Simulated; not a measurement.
# Calculated Na-23 NMR of the central transition for Na2PdF6

Cell: a Materials Project structure (computed, not necessarily an observed phase), ions relaxed with PBE at fixed cell.

Space group P321 (No. 150); a = 9.1836, c = 5.0919 Å, γ = 120.00°.

| site | Wyckoff | site symmetry | x | y | z |
| --- | --- | --- | --- | --- | --- |
| Na1 | 3f | .2. | 0.2968 | 0.0000 | 0.5000 |
| Na4 | 3e | .2. | 0.6309 | 0.0000 | 0.0000 |
| Pd7 | 2d | 3.. | 0.3333 | 0.6667 | 0.4934 |
| Pd9 | 1a | 32. | 0.0000 | 0.0000 | 0.0000 |
| F10 | 6g | 1 | 0.4675 | 0.2478 | 0.2907 |
| F16 | 6g | 1 | 0.1085 | 0.2012 | 0.2104 |
| F22 | 6g | 1 | 0.1357 | 0.5468 | 0.2765 |

One atom of each set is listed.

Method: Kohn–Sham DFT, PBE, plane waves and PAW, with spin–orbit coupling, 420 eV cutoff, Γ-centred 3×3×5 k-points, Fermi–Dirac smearing 0.02 eV.

Na-23 has I = 3/2 and Q = 104.0 mb (Pyykkö 2018); at 14.1 T its Larmor frequency is ν₀ = 158.9 MHz. Only the quadrupole interaction is simulated: positions count from each site's isotropic chemical shift, and J coupling is left out, as are shift anisotropy and dipolar coupling, which fast spinning averages.

The Na sites: Na1 (3 atoms; 6 F at 2.19–2.29 Å); Na4 (3 atoms; 6 F at 2.26–2.36 Å).

Fitted components of the simulated spectrum:

```
component  |C_Q| (MHz)     η
        A        0.464  0.83
        B        0.787  0.95
```

(1) Which site most likely gives which component?

## Answers

(1) By the calculation, A is Na4, B is Na1. Like point charges on the first shell alone (each adding as 1/d³) would give the same order.

Time and hardware: the run behind this (27 atoms in its input) took 14 min (wall time) on 2 threads of Arm Neoverse V1, with a peak memory of 4.1 GiB. Command: `dft run input.yaml --threads 2 --pin off --max-ram 5120MiB --backend cpu --events-out ev --progress --plain --runs-dir out`. The host was shared with other jobs. The program was a development build.
